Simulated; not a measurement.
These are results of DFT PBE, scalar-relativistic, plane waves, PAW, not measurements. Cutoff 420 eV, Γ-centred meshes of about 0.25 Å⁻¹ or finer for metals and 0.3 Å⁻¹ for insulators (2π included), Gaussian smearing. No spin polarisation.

Temperature and zero-point effects are left out.

Compare these two cells of HfB₅C₂, each relaxed at this level.

1.

```yaml
crystal:
  lattice:
    - [1.46004, 0.84295, 8.37025]
    - [-1.46004, 0.84295, 8.37025]
    - [0.00000, -1.68591, 8.37025]
  atoms:
    - { symbol: Hf, position: [0.50000, 0.50000, 0.50000] }
    - { symbol: B, position: [0.30965, 0.30965, 0.30965] }
    - { symbol: B, position: [0.90483, 0.90483, 0.90483] }
    - { symbol: B, position: [0.69035, 0.69035, 0.69035] }
    - { symbol: B, position: [0.09517, 0.09517, 0.09517] }
    - { symbol: B, position: [0.00000, 0.00000, 0.00000] }
    - { symbol: C, position: [0.75671, 0.75671, 0.75671] }
    - { symbol: C, position: [0.24329, 0.24329, 0.24329] }
```

2.

```yaml
crystal:
  lattice:
    - [2.58287, -1.62553, 0.00000]
    - [2.58287, 1.62553, 0.00000]
    - [-1.60657, 0.00000, 7.66067]
  atoms:
    - { symbol: Hf, position: [0.53398, 0.53398, 0.93857] }
    - { symbol: B, position: [0.92781, 0.92781, 0.12314] }
    - { symbol: B, position: [0.09559, 0.09559, 0.69236] }
    - { symbol: B, position: [0.88382, 0.38152, 0.48856] }
    - { symbol: B, position: [0.27440, 0.27440, 0.17792] }
    - { symbol: B, position: [0.38152, 0.88382, 0.48856] }
    - { symbol: C, position: [0.35231, 0.35231, 0.39389] }
    - { symbol: C, position: [0.76615, 0.76615, 0.67858] }
```

Task: Which form is favoured at zero pressure, and by what margin per atom?

Result: Cell 2 is lower, by 27 meV/atom. Cell 1 has space group R-3m (No. 166), 7.7 Å³/atom and no gap on its mesh; cell 2 has space group Cm (No. 8), 8.0 Å³/atom and no gap. Counting B or Hf atoms around C (for each partner element, those within 1.25 times its shortest distance or 1.15 times the sum of covalent radii, where it is the nearest in units of that sum or under 1.3; a slash parts the counts of unlike sites), cell 1 has C 7 and cell 2 has C 5/8. Cell 1 and cell 2 both hold B–B nets. The lower one is the more open, so pressure narrows the difference. Even the lower one lies +0.18 eV/atom against the reference forms of the elements (uncorrected), so neither is stable at this level. In cell 1, around Hf lie 6 B at 2.46 Å, 6 C at 2.56 Å and 6 Hf at 2.92 Å; around B on a site of symmetry 3m lie 1 C at 1.67 Å, 3 B at 1.79 Å and 3 B at 2.06 Å; C has 4 B at 1.67–1.69 Å and 3 Hf at 2.56 Å; 2 more sites not described. In cell 2, Hf has 3 B at 2.24–2.31 Å, 6 B at 2.52–2.66 Å, 1 C at 2.57 Å, 2 C at 2.75 Å and 4 Hf at 3.05 Å; around B on a site of symmetry m lie 1 B at 1.75 Å, 2 B at 1.90 Å and 3 Hf at 2.24–2.31 Å; around C on its first site lie 5 B at 1.66–1.69 Å; 4 more sites not described. Both come from trial cells of a structure search.

For metals, differences of a few meV/atom aren't resolved. These runs have no spin–orbit coupling, which can matter for Hf. Cell 2 has imaginary phonons (to 259i cm⁻¹), so it is a saddle point at this level. A kick in its own cell came back all the same. Other cells relaxed within their symmetry can be saddle points.

Wall-clock times, where recorded: PBE cell relaxation (2 runs, 8 atoms), 48 to 63 s each on one thread; PBE phonon run, 28 min on 3 threads. They ran on AMD EPYC 9R45 (Zen 5). Launch command of the longest: `dft run input.yaml --threads 3 --pin off --max-ram 7680MiB --backend cpu --events-out ev --progress --plain --runs-dir out`. The times give a sense of scale, and aren't a controlled comparison. The hosts were shared, and the program was a development build.
